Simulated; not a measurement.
Elements on the sites of an ideal fcc lattice, at a guessed lattice constant:

```xyz
12
Lattice="-4.1408 -4.1408 0.0000 0.0000 4.1408 4.1408 -4.1408 4.1408 -4.1408" Properties=species:S:1:pos:R:3 pbc="T T T"
Si   -4.1408    2.0705   -2.0704
Si   -4.1408    0.0000    0.0000
Si   -2.0704    2.0704    0.0000
Si   -6.2112    2.0705    0.0000
Si   -4.1408    4.1409    0.0000
Si   -4.1408    2.0704    2.0704
Ge   -2.0704   -2.0704    0.0000
Ge    0.0000    0.0000    0.0000
Ge   -6.2112    0.0000   -2.0704
Ge   -2.0704    0.0000    2.0704
Ge    0.0000    2.0704    2.0704
Ge   -2.0704    4.1408    2.0704
```

Cell and atoms were relaxed without symmetry on coarser meshes and computed once more. All numbers below come from DFT PBE, scalar-relativistic, plane waves, PAW.

Settings: cutoff 420 eV, Γ-centred mesh 6×6×5 on the computed 12-atom cell, Gaussian smearing of 0.10 eV; no spin polarisation.

The relaxation ran on 3×3×2 (shifted) and then 4×4×3 k points with a smearing of 0.1 eV, from sites shaken by 0.02 Å.

What does the relaxation give?

A volume of 22.95 Å³/atom and no gap on the mesh. It lies 0.31 eV/atom above the elements' standard states (static lattices, no corrections for gases). The atoms leave their sites by 1.23 Å (root mean square) and 2.15 Å at most, and the cell stretches by up to 17.3 % at fixed volume, so the lattice hasn't survived.

```
CELL_PARAMETERS angstrom
-4.68631 -4.32008 -0.24874
0.25222 4.31663 5.50713
-4.07133 3.45579 -4.90529
ATOMIC_POSITIONS crystal
Si 0.34986 0.37995 0.74321
Si 0.51999 0.32428 0.43234
Si 0.12534 0.27362 0.36272
Si 0.86960 0.71798 0.52074
Si 0.31455 0.70605 0.76070
Si 0.60145 0.68500 0.27321
Ge 0.64455 0.06220 0.89814
Ge 0.86759 0.98598 0.10632
Ge 0.94681 0.10915 0.63528
Ge 0.59376 0.40446 0.98433
Ge 0.93611 0.69927 0.85309
Ge 0.22904 0.66407 0.42797
```

Cost: 2 runs of about 21 core-minutes in all (earlier runs that led there not counted), on Arm Neoverse V1 (shared hosts).